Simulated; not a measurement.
YbSi$_{2}$Os$_{2}$: reading a single point

```yaml
crystal:
  lattice:
    - [0.06734, 4.14271, 0.06683]
    - [4.16372, 0.06734, 0.04374]
    - [2.06442, 2.02694, -4.81181]
  atoms:
    - { symbol: Yb, position: [0.99858, 0.96622, 0.97258] }
    - { symbol: Os, position: [0.65400, 0.25389, 0.56168] }
    - { symbol: Os, position: [0.26719, 0.73709, 0.47789] }
    - { symbol: Si, position: [0.38958, 0.39990, 0.21690] }
    - { symbol: Si, position: [0.63721, 0.66508, 0.71765] }
```

Level: PBE, collinear spin; 420 eV; 5×5×4 (shifted by 0.5, 0, 0 steps) mesh; cold occupations (width 0.0131 eV); the program, fixed geometry.

The state carries no moments; the state need not be the lowest.

- Electronic structure: It is a metal, with about 8.5 states/eV a cell as the mean within 0.25 eV of the Fermi level, mostly Yb f (63 %) and Os d (24 %).
- Stress: The pressure is 11.2 GPa (compression positive), so with the atoms held at these fractions the cell would first expand; the forces are large, so a full relaxation may end otherwise. The principal stresses -1.7, 12.8, 22.4 GPa differ, so its shape would change too.
- Formation energy: -0.15 eV an atom against the elements' usual phases (free molecules for gases, crystals otherwise, with no correction for O₂ or N₂), so it is bound against them; other compounds may still compete. Relaxing would lower it.
- Forces: The largest is on Os2: 6.30 eV/Å, components (-3.05, 2.92, 4.67). It makes 130° with the line to a nearest neighbour, Si5 at 2.18 Å.

Origin: a strained cell with displaced atoms, so it need not be a known compound. Caveats: the input typed no starting moments; the k mesh is coarse if the cell is a metal; atoms or cell far from equilibrium; f levels without a U or exact exchange are poorly placed.

The run behind this (5 atoms in its input) needed 2.1 min (wall time) on one thread (processor not recorded). The program was a development build.
